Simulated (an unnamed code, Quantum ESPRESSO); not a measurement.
# Thickness dependence of honeycomb ZnS, part 2 of 7

Wanted: polarisability and band edges of honeycomb ZnS, layer by layer.

Quantum ESPRESSO 7.5; plane-wave DFT, LDA, GBRV ultrasoft pseudopotentials; geometry by the unnamed code with PAW datasets.

So far. Step 2 (Geometry from the unnamed code, 1 layer): Little changed from the start: no atom moved by 0.005 Å and no cell edge by 0.1 %.

**3. SCF with pw.x, 1 layer: no field**

The zero-field run is the reference. tefield and dipfield are on already, so that all runs share k-points and boundary.

Level of this step: plane-wave DFT, LDA, GBRV ultrasoft pseudopotentials (Quantum ESPRESSO 7.5).

File n1.f0.in:

```
&control
  prefix = 'n1.f0'
  outdir = './out'
  pseudo_dir = './pseudo'
  calculation = 'scf'
  tprnfor = .true.
  tefield = .true.
  dipfield = .true.
/
&system
  ibrav = 0
  nat = 2
  ntyp = 2
  ecutwfc = 40
  ecutrho = 200
  occupations = 'smearing'
  smearing = 'fd'
  degauss = 0.004
  edir = 3
  emaxpos = 0.97
  eopreg = 0.04
  eamp = 0.0
  nbnd = 17
/
&electrons
  conv_thr = 1e-09
  mixing_beta = 0.4
  electron_maxstep = 120
  mixing_mode = 'plain'
/
ATOMIC_SPECIES
  S   32.0600  s_lda_v1.4.uspp.F.UPF
  Zn  65.3800  zn_lda_v1.uspp.F.UPF
CELL_PARAMETERS angstrom
  3.88820623533559 0.00000000000000 -0.00000000000000
  -1.94410311766780 3.36728537495368 0.00000000000000
  -0.00000000000000 0.00000000000000 17.00000000000000
ATOMIC_POSITIONS crystal
  S   0.666666666667 0.333333333333 0.499999844043
  Zn  0.333333333333 0.666666666667 0.500000155957
K_POINTS automatic
  6 6 1 0 0 0
```

Launch:

```
> OMP_NUM_THREADS=1 mpirun -n 2 pw.x -nk 2 -in n1.f0.in > n1.f0.out
```

What it wrote:

```text
Program PWSCF v.7.5 starts
[citation notice left out]

     Parallel version (MPI & OpenMP), running on       2 processor cores
     Number of MPI processes:                 2
     Threads/MPI process:                     1

     MPI processes distributed on     1 nodes
[...]
Current dimensions of program PWSCF are:
     Max number of different atomic species (ntypx) = 10
     Max number of k-points (npk) =  40000
     Max angular momentum in pseudopotentials (lmaxx) =  4
     Presently no symmetry can be used with electric field

     K-points division:     npool     =       2
     Subspace diagonalization in iterative solution of the eigenvalue problem:
     a serial algorithm will be used

     G-vector sticks info
     --------------------
     sticks:   dense  smooth     PW     G-vecs:    dense   smooth      PW
     Sum         745     595    199                71929    51411    9439

     Using Slab Decomposition

     bravais-lattice index     =            0
     lattice parameter (alat)  =       7.3476  a.u.
     unit-cell volume          =    1502.0166 (a.u.)^3
     number of atoms/cell      =            2
     number of atomic types    =            2
     number of electrons       =        26.00
     number of Kohn-Sham states=           17
     kinetic-energy cutoff     =      40.0000  Ry
     charge density cutoff     =     200.0000  Ry
     scf convergence threshold =      1.0E-09
     mixing beta               =       0.4000
     number of iterations used =            8  plain     mixing
     Exchange-correlation= SLA  PZ   NOGX NOGC
                           (   1   1   0   0   0   0   0)

     celldm(1)=   7.347645  celldm(2)=   0.000000  celldm(3)=   0.000000
     celldm(4)=   0.000000  celldm(5)=   0.000000  celldm(6)=   0.000000

     crystal axes: (cart. coord. in units of alat)
               a(1) = (   1.000000   0.000000  -0.000000 )
               a(2) = (  -0.500000   0.866025   0.000000 )
               a(3) = (  -0.000000   0.000000   4.372196 )

     reciprocal axes: (cart. coord. in units 2 pi/alat)
               b(1) = (  1.000000  0.577350  0.000000 )
               b(2) = ( -0.000000  1.154701 -0.000000 )
               b(3) = (  0.000000  0.000000  0.228718 )

     PseudoPot. # 1 for S  read from file:
     ./pseudo/s_lda_v1.4.uspp.F.UPF
     Pseudo is Ultrasoft + core correction, Zval =  6.0
     Generated by new atomic code, or converted to UPF format
     Using radial grid of  907 points,  6 beta functions with:
                l(1) =   0
                l(2) =   0
                l(3) =   1
                l(4) =   1
                l(5) =   2
                l(6) =   2
     Q(r) pseudized with  8 coefficients,  rinner =    1.300   1.300   1.300
                                                       1.300   1.300

     PseudoPot. # 2 for Zn read from file:
     ./pseudo/zn_lda_v1.uspp.F.UPF
     Pseudo is Ultrasoft, Zval = 20.0
     Generated by new atomic code, or converted to UPF format
     Using radial grid of  943 points,  6 beta functions with:
                l(1) =   0
                l(2) =   0
                l(3) =   1
                l(4) =   1
                l(5) =   2
                l(6) =   2
     Q(r) pseudized with  8 coefficients,  rinner =    1.100   1.100   1.100
                                                       1.100   1.100

     atomic species   valence    mass     pseudopotential
     S                 6.00    32.06000     S ( 1.00)
     Zn               20.00    65.38000     Zn( 1.00)

     No symmetry found

   Cartesian axes

     site n.     atom                  positions (alat units)
         1        S      tau(   1) = (   0.5000000   0.2886751   2.1860974  )
         2        Zn     tau(   2) = (  -0.0000000   0.5773503   2.1860987  )

     number of k points=    20  Fermi-Dirac smearing, width (Ry)=  0.0040
                       cart. coord. in units 2pi/alat
        k(    1) = (   0.0000000   0.0000000   0.0000000), wk =   0.0555556
        k(    2) = (   0.0000000   0.1924501   0.0000000), wk =   0.1111111
        k(    3) = (   0.0000000   0.3849002   0.0000000), wk =   0.1111111
        k(    4) = (   0.0000000  -0.5773503   0.0000000), wk =   0.0555556
        k(    5) = (   0.1666667   0.0962250   0.0000000), wk =   0.1111111
        k(    6) = (   0.1666667   0.2886751   0.0000000), wk =   0.1111111
        k(    7) = (   0.1666667   0.4811252   0.0000000), wk =   0.1111111
        k(    8) = (   0.1666667  -0.4811252   0.0000000), wk =   0.1111111
        k(    9) = (   0.1666667  -0.2886751   0.0000000), wk =   0.1111111
        k(   10) = (   0.1666667  -0.0962250   0.0000000), wk =   0.1111111
[...]
k(   20) = (  -0.5000000  -0.8660254   0.0000000), wk =   0.0555556

     Dense  grid:    71929 G-vectors     FFT dimensions: (  36,  36, 150)

     Smooth grid:    51411 G-vectors     FFT dimensions: (  30,  30, 135)

     Initial potential from superposition of free atoms

     starting charge      25.9999, renormalised to      26.0000

     negative rho (up, down):  6.720E-04 0.000E+00

     Adding external electric field

     Computed dipole along edir(3) :
        Dipole                0.0000 Ry au,          0.0000 Debye
        Dipole field          0.0000 Ry au,

        Potential amp.       -0.0000 Ry
        Total length         30.8403 bohr

     Starting wfcs are   17 randomized atomic wfcs

     Self-consistent Calculation

     iteration #  1     ecut=    40.00 Ry     beta= 0.40
     Davidson diagonalization with overlap
     ethr =  1.00E-02,  avg # of iterations =  7.5

     Threshold (ethr) on eigenvalues was too large:
     Diagonalizing with lowered threshold

     Davidson diagonalization with overlap
     ethr =  5.18E-04,  avg # of iterations =  2.4

     negative rho (up, down):  6.201E-04 0.000E+00

     Adding external electric field

     Computed dipole along edir(3) :
        Dipole               -0.0002 Ry au,         -0.0005 Debye
        Dipole field         -0.0000 Ry au,

        Potential amp.        0.0001 Ry
        Total length         30.8403 bohr

     total energy              =    -485.36590070 Ry
     estimated scf accuracy    <       0.13690423 Ry

     iteration #  2     ecut=    40.00 Ry     beta= 0.40
[...]
negative rho (up, down):  5.956E-04 0.000E+00

[...]
Dipole               -0.0002 Ry au,         -0.0005 Debye
[...]
total energy              =    -485.39245302 Ry
     estimated scf accuracy    <       0.01332111 Ry

     iteration #  3     ecut=    40.00 Ry     beta= 0.40
[...]
c_bands:  1 eigenvalues not converged
     c_bands:  1 eigenvalues not converged
[...]
negative rho (up, down):  5.860E-04 0.000E+00

[...]
Dipole                0.0001 Ry au,          0.0003 Debye
[...]
total energy              =    -485.39332292 Ry
     estimated scf accuracy    <       0.00231409 Ry

     iteration #  4     ecut=    40.00 Ry     beta= 0.40
[...]
negative rho (up, down):  5.887E-04 0.000E+00

[...]
Dipole               -0.0000 Ry au,         -0.0001 Debye
[...]
total energy              =    -485.39328247 Ry
     estimated scf accuracy    <       0.00038248 Ry

     iteration #  5     ecut=    40.00 Ry     beta= 0.40
[...]
c_bands:  1 eigenvalues not converged
[...]
negative rho (up, down):  5.839E-04 0.000E+00

[...]
Dipole                0.0001 Ry au,          0.0002 Debye
[...]
total energy              =    -485.39330076 Ry
     estimated scf accuracy    <       0.00002233 Ry

     iteration #  6     ecut=    40.00 Ry     beta= 0.40
[...]
negative rho (up, down):  5.801E-04 0.000E+00

[...]
Dipole               -0.0000 Ry au,         -0.0001 Debye
[...]
total energy              =    -485.39330408 Ry
     estimated scf accuracy    <       0.00004527 Ry

     iteration #  7     ecut=    40.00 Ry     beta= 0.40
[...]
negative rho (up, down):  5.787E-04 0.000E+00

[...]
Dipole                0.0000 Ry au,          0.0001 Debye
[...]
total energy              =    -485.39331435 Ry
     estimated scf accuracy    <       0.00000011 Ry

     iteration #  8     ecut=    40.00 Ry     beta= 0.40
[...]
negative rho (up, down):  5.780E-04 0.000E+00

[...]
Dipole               -0.0000 Ry au,         -0.0000 Debye
[...]
total energy              =    -485.39331445 Ry
     estimated scf accuracy    <       0.00000023 Ry

     iteration #  9     ecut=    40.00 Ry     beta= 0.40
[...]
negative rho (up, down):  5.777E-04 0.000E+00

[...]
Dipole                0.0000 Ry au,          0.0000 Debye
[...]
total energy              =    -485.39331451 Ry
     estimated scf accuracy    <       0.00000001 Ry

     iteration # 10     ecut=    40.00 Ry     beta= 0.40
[...]
negative rho (up, down):  5.775E-04 0.000E+00

[...]
Dipole                0.0000 Ry au,          0.0000 Debye
[...]
total energy              =    -485.39331451 Ry
     estimated scf accuracy    <          1.5E-09 Ry

     iteration # 11     ecut=    40.00 Ry     beta= 0.40
[...]
negative rho (up, down):  5.774E-04 0.000E+00

[...]
Dipole                0.0000 Ry au,          0.0000 Debye
[...]
total energy              =    -485.39331451 Ry
     estimated scf accuracy    <          1.0E-09 Ry

     iteration # 12     ecut=    40.00 Ry     beta= 0.40
[...]
negative rho (up, down):  5.773E-04 0.000E+00

[...]
Dipole                0.0000 Ry au,          0.0000 Debye
[...]
End of self-consistent calculation

          k = 0.0000 0.0000 0.0000 (  6467 PWs)   bands (ev):

  -128.1153 -82.7900 -82.7257 -82.7257 -16.2216 -10.5333 -10.5333  -9.9089
    -9.9089  -9.7908  -5.7326  -4.1832  -4.1832  -1.8236   1.4752   1.6536
     2.2675

          k = 0.0000 0.1925 0.0000 (  6439 PWs)   bands (ev):

  -128.1153 -82.7900 -82.7258 -82.7257 -16.0619 -10.5276 -10.4576  -9.9481
    -9.9134  -9.7819  -5.6663  -5.4579  -4.6182  -0.6171   1.6913   1.7964
     2.4550

          k = 0.0000 0.3849 0.0000 (  6413 PWs)   bands (ev):

  -128.1153 -82.7900 -82.7258 -82.7258 -15.7073 -10.4292 -10.2896 -10.0192
    -9.9222  -9.7685  -7.5452  -5.3572  -4.8123  -0.1150   1.0351   2.5345
     3.5411

          k = 0.0000-0.5774 0.0000 (  6428 PWs)   bands (ev):

  -128.1153 -82.7900 -82.7259 -82.7258 -15.5077 -10.2622 -10.1949 -10.0516
    -9.9266  -9.7711  -8.4336  -5.6901  -4.4055  -0.2154   0.4366   4.0396
     4.2329

          k = 0.1667 0.0962 0.0000 (  6439 PWs)   bands (ev):

  -128.1153 -82.7900 -82.7258 -82.7257 -16.0619 -10.5276 -10.4576  -9.9481
    -9.9134  -9.7819  -5.6663  -5.4579  -4.6182  -0.6171   1.6913   1.7964
     2.4550

          k = 0.1667 0.2887 0.0000 (  6429 PWs)   bands (ev):

  -128.1153 -82.7900 -82.7258 -82.7258 -15.8020 -10.4882 -10.3178  -9.9980
    -9.9243  -9.7669  -6.9521  -5.5089  -4.9926   0.5532   1.3404   2.2278
     2.7672

[...]
the Fermi energy is    -2.9760 ev

!    total energy              =    -485.39331451 Ry
     estimated scf accuracy    <          2.4E-11 Ry
     smearing contrib. (-TS)   =      -0.00000000 Ry
     internal energy E=F+TS    =    -485.39331451 Ry

     The total energy is F=E-TS. E is the sum of the following terms:
     one-electron contribution =   -1236.22226483 Ry
     hartree contribution      =     614.70022495 Ry
     xc contribution           =     -49.88063848 Ry
     ewald contribution        =     186.00936384 Ry
     electric field correction =       0.00000000 Ry

     convergence has been achieved in  12 iterations

     negative rho (up, down):  5.773E-04 0.000E+00

     Forces acting on atoms (cartesian axes, Ry/au):

     atom    1 type  1   force =     0.00000015    0.00000017   -0.00000012
     atom    2 type  2   force =    -0.00000015   -0.00000017    0.00000012

     Total force =     0.000000     Total SCF correction =     0.000001
     SCF correction compared to forces is large: reduce conv_thr to get better values

[...]
=------------------------------------------------------------------------------=
   JOB DONE.
=------------------------------------------------------------------------------=
```

This step gave:

| Property | Result |
| --- | --- |
| free energy | -6604.1125 eV |
| Fermi energy | -2.976 eV |
| dipole along the normal | 0 e·Å |
| valence top, on the run's zero | -4.183 eV |
| conduction bottom, on the run's zero | -1.824 eV |
| gap by band count | 2.360 eV |

The run needed 12 iterations to bring the estimated error under 1e-09 Ry.

**4. Potential by pp.x, 1 layer**

The vacuum level is read from the electrostatic potential (plot_num = 11), averaged over planes.

File n1.f0.pot.in:

```
&inputpp
  prefix = 'n1.f0'
  outdir = './out'
  filplot = 'n1.f0.pot.dat'
  plot_num = 11
/
```

Launch:

```
> OMP_NUM_THREADS=1 mpirun -n 2 pp.x -in n1.f0.pot.in > n1.f0.pot.out
```

What it wrote:

```text
[banner, memory and clock lines left out]
Program POST-PROC v.7.5 starts

          URL

     ./out/n1.f0.save/

     IMPORTANT: XC functional enforced from input :
     Exchange-correlation= PZ
                           (   1   1   0   0   0   0   0)
     Any further DFT definition will be discarded
     Please, verify this is what you really want

     negative rho (up, down):  5.773E-04 0.000E+00

     Adding external electric field

     Computed dipole along edir(3) :
        Dipole                0.0000 Ry au,          0.0000 Debye
        Dipole field          0.0000 Ry au,

        Potential amp.       -0.0000 Ry
        Total length         30.8403 bohr

     Calling punch_plot, plot_num =  11

     Adding external electric field

     Computed dipole along edir(3) :
        Dipole                0.0000 Ry au,          0.0000 Debye
        Dipole field          0.0000 Ry au,

        Potential amp.       -0.0000 Ry
        Total length         30.8403 bohr

     Writing data to file  n1.f0.pot.dat
     Message from routine chdens:
     namelist plot not found or invalid, exiting
```

This step gave:

* slope of the potential above: 2.98e-5 eV/Å
* upper vacuum line continued to the top atoms, over the valence top: 6.375 eV
* slope of the potential below: -2.39e-5 eV/Å
* lower vacuum line continued to the bottom atoms, over the valence top: 6.375 eV
* vacuum level at the upper face over the valence top of the mesh: 6.375 eV
* vacuum level at the lower face over the valence top of the mesh: 6.375 eV

Electrostatic potential energy of an electron, with the sawtooth; zero at the highest filled level of the SCF mesh. Potential energy, planar mean against z:

z (Å), potential energy, planar mean (eV) and a bar from the least value:
```
      0.0        6.4 ##############################
      0.5        6.4 ##############################
      1.0        6.4 ##############################
      1.5        6.4 ##############################
      2.0        6.4 ##############################
      2.5        6.4 ##############################
      3.0        6.4 ##############################
      3.5        6.4 ##############################
      4.0        6.4 ##############################
      4.5        6.4 ##############################
      5.0        6.4 ##############################
      5.5        6.4 ##############################
      6.0        6.3 ##############################
      6.5        6.2 ##############################
      7.0        5.7 #############################
      7.5        3.4 ##########################
      8.0       -5.9 #############
      8.5      -15.0 
      9.0       -5.9 #############
      9.5        3.4 ##########################
     10.0        5.7 #############################
     10.5        6.2 ##############################
     11.0        6.3 ##############################
     11.5        6.4 ##############################
     12.0        6.4 ##############################
     12.5        6.4 ##############################
     13.0        6.4 ##############################
     13.5        6.4 ##############################
     14.0        6.4 ##############################
     14.5        6.4 ##############################
     15.0        6.4 ##############################
     15.5        6.4 ##############################
     16.0        6.4 ##############################
     16.5        6.4 ##############################
```

**5. SCF with pw.x, 1 layer: field 0.1 V/Å**

eamp is the field in Hartree atomic units (1 a.u. = 51.42 V/Å). With dipfield on, it is the field in the vacuum beside an isolated sheet. The run starts from the density of the one before.

n1.f1.in is the input of step 3 with these lines changed:

```diff
@@ -1,3 +1,3 @@
 &control
-  prefix = 'n1.f0'
+  prefix = 'n1.f1'
   outdir = './out'
@@ -21,3 +21,3 @@
   eopreg = 0.04
-  eamp = 0.0
+  eamp = 0.00194469
   nbnd = 17
@@ -29,2 +29,3 @@
   mixing_mode = 'plain'
+  startingpot = 'file'
 /
```

Launch:

```
> cp -r out/n1.f0.save out/n1.f1.save
> OMP_NUM_THREADS=1 mpirun -n 2 pw.x -nk 2 -in n1.f1.in > n1.f1.out
```

What it wrote:

```text
[banner, memory and clock lines left out]
Program PWSCF v.7.5 starts
[...]
number of electrons       =        26.00
     number of Kohn-Sham states=           17
     kinetic-energy cutoff     =      40.0000  Ry
     charge density cutoff     =     200.0000  Ry
[...]
number of k points=    20  Fermi-Dirac smearing, width (Ry)=  0.0040
[...]
Dense  grid:    71929 G-vectors     FFT dimensions: (  36,  36, 150)
[...]
The initial density is read from file :
[...]
negative rho (up, down):  5.773E-04 0.000E+00
[...]
Starting wfcs are   17 randomized atomic wfcs
[...]
negative rho (up, down):  5.764E-04 0.000E+00
[...]
estimated scf accuracy    <       0.00059059 Ry
[...]
negative rho (up, down):  5.765E-04 0.000E+00
[...]
estimated scf accuracy    <       0.00009952 Ry
[...]
negative rho (up, down):  5.767E-04 0.000E+00
[...]
estimated scf accuracy    <       0.00000233 Ry
[...]
negative rho (up, down):  5.769E-04 0.000E+00
[...]
estimated scf accuracy    <       0.00000164 Ry
[...]
negative rho (up, down):  5.770E-04 0.000E+00
[...]
estimated scf accuracy    <       0.00000043 Ry
[...]
negative rho (up, down):  5.770E-04 0.000E+00
[...]
estimated scf accuracy    <          8.5E-09 Ry
[...]
negative rho (up, down):  5.771E-04 0.000E+00
[...]
Computed dipole along edir(3) :
        Dipole                0.0351 Ry au,          0.0891 Debye
        Dipole field          0.0003 Ry au,
        E field amplitude [Ha a.u.]:  1.9447E-03
        Potential amp.        0.1019 Ry
        Total length         30.8403 bohr
[...]
the Fermi energy is    -2.9610 ev
!    total energy              =    -485.39338282 Ry
     estimated scf accuracy    <          9.8E-10 Ry
     smearing contrib. (-TS)   =      -0.00000000 Ry
     internal energy E=F+TS    =    -485.39338282 Ry
[...]
one-electron contribution =   -1236.22118516 Ry
     hartree contribution      =     614.69916232 Ry
     xc contribution           =     -49.88059773 Ry
     ewald contribution        =     186.00936384 Ry
     electric field correction =      -0.00012609 Ry
     convergence has been achieved in   7 iterations
     negative rho (up, down):  5.771E-04 0.000E+00
[...]
Total force =     0.001074     Total SCF correction =     0.000152
[...]
```

Numbers from this step:

- free energy: -6604.1134 eV
- Fermi energy: -2.961 eV
- dipole along the normal: 0.01855 e·Å
- valence top, on the run's zero: -4.169 eV
- conduction bottom, on the run's zero: -1.810 eV
- gap by band count: 2.359 eV

**6. Potential by pp.x, 1 layer**

File n1.f1.pot.in:

```
&inputpp
  prefix = 'n1.f1'
  outdir = './out'
  filplot = 'n1.f1.pot.dat'
  plot_num = 11
/
```

Launch:

```
> OMP_NUM_THREADS=1 mpirun -n 2 pp.x -in n1.f1.pot.in > n1.f1.pot.out
```

Numbers from this step:

| Quantity | Value |
| --- | --- |
| slope of the potential above | 0.1000 eV/Å |
| upper vacuum line continued to the top atoms, over the valence top | 6.247 eV |
| slope of the potential below | 0.09997 eV/Å |
| lower vacuum line continued to the bottom atoms, over the valence top | 6.504 eV |

The slope in the vacuum is 0.100 eV/Å for an applied 0.10 V/Å, as it should be.

(Part 2 of 7 ends here.)

[Logs are printed without paths, hosts, clocks, repeated set-up lines and the standing remarks that a program may print on its own settings, such as how far it seeks lower states.]

[Hosts, paths, dates, database ids (printed as entryN), source tags and the programs' standing remarks are cut or masked in the printed files.]

[Maps of the electrostatic potential energy from the unnamed code leave out the sawtooth potential of an applied field or a dipole correction, so their vacuum need not be flat; planar profiles and work functions include it.]
